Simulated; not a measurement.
## B2SbP3: competing structures

All numbers below come from DFT PBE, scalar-relativistic, plane waves, PAW. All cells share a 420 eV cutoff and Γ-centred k meshes spaced at most about 0.3 Å⁻¹ (about 0.25 or finer for metals, 2π included). No spin polarisation.

Formation energies are uncorrected and refer to the elements' standard structures at the same level. The references include black phosphorus.

All energies are static (0 K, no zero-point motion). Larger cells and other orderings weren't all tried, so the list isn't exhaustive. Spin–orbit coupling, which can matter for Sb, is left out. The reference form of P is held partly by dispersion forces, which this level lacks.

Invented guesses were relaxed alike, and ends that match in structure were merged. ΔE counts from the first row. Coordination counts P atoms around B and Sb (those within 1.25 times the shortest such distance or 1.15 times the sum of covalent radii, 1.27 where that leaves under three; a plus sign parts nearer from farther groups; the shortest distance is added where it exceeds 1.18 times the sum of covalent radii). The ends were matched against large subsets of the Crystallography Open Database and the Materials Project, so a missing match doesn't prove that a structure is unreported.

```tsv
#	reached from	type and space group	atoms	Å³/atom	coordination	ΔE (meV/atom)	gap on mesh (eV)	in databases
1	In3SbTe2 type (P-3m1)	P-3m1 (No. 164)	6	14.5	B 3+3, Sb 6 from 3.2 Å	0	0.00	no match
2	Li3MnAs2 type (P-4m2), changed on relaxing	P4/mmm (No. 123)	6	15.2	B 4, Sb 6	255	0.00	no match
3	SrAl2Pt3 type (P6/mmm)	P6/mmm (No. 191)	6	13.5	B 6, Sb 12 from 3.2 Å	403	0.00	no match
4	random cell	P6mm (No. 183)	6	15.4	B 1, Sb 2	525	0.00	no match
5	Pr2GeRh3 type (R-3m)	R-3m (No. 166)	6	17.6	B 3, Sb 6 from 3.1 Å	711	0.00	no match
6	random cell	P4/mmm (No. 123)	6	17.4	B 2, Sb 4	738	0.00	no match
7	random cell	P6/mmm (No. 191)	6	21.7	B 1, Sb 2+12 from 3.9 Å	1069	0.00	no match
```

The lowest: Space group P-3m1 (No. 164), trigonal, a = 3.160 Å, c = 10.071 Å. B is surrounded by 3 P at 1.99 Å and 3 P at 2.40 Å; Sb is surrounded by 6 Sb at 3.16 Å and 6 P at 3.25 Å; P on a site of symmetry -3m is surrounded by 6 B at 2.40 Å; around P on a site of symmetry 3m lie 3 B at 1.99 Å, 3 P at 2.98 Å, 6 P at 3.16 Å and 3 Sb at 3.25 Å. Its energy over the elements is +0.41 eV/atom. A positive value: parting into the elements would lower its energy. An observed structure of this formula, if there is one, may be missing.

```cif
data_structure
_symmetry_space_group_name_H-M 'P-3m1'
_symmetry_Int_Tables_number 164
_cell_length_a 3.1600
_cell_length_b 3.1600
_cell_length_c 10.0713
_cell_angle_alpha 90.000
_cell_angle_beta 90.000
_cell_angle_gamma 120.000
_cell_volume 87.10
loop_
_atom_site_label
_atom_site_type_symbol
_atom_site_symmetry_multiplicity
_atom_site_Wyckoff_symbol
_atom_site_fract_x
_atom_site_fract_y
_atom_site_fract_z
_atom_site_occupancy
B1 B 2 d 0.33333 0.66667 0.65472 1
Sb1 Sb 1 a 0.00000 0.00000 0.00000 1
P1 P 1 b 0.00000 0.00000 0.50000 1
P2 P 2 d 0.33333 0.66667 0.26664 1
```

The second: Space group P4/mmm (No. 123), tetragonal, a = 4.091 Å, c = 5.446 Å. Around B lie 4 P at 2.05 Å; around Sb lie 2 P at 2.72 Å and 4 P at 2.89 Å; around P on its first site lie 4 B at 2.05 Å and 2 P at 2.72 Å; P on its second site is surrounded by 4 B at 2.05 Å and 2 Sb at 2.72 Å; 1 more site not described. Counting P atoms around B and Sb, the first has B 3+3, Sb 6 from 3.2 Å and the second has B 4, Sb 6. Cells relaxed within their symmetry can be saddle points. Some types were kept out of the candidates beforehand, so the set may lack a known form.
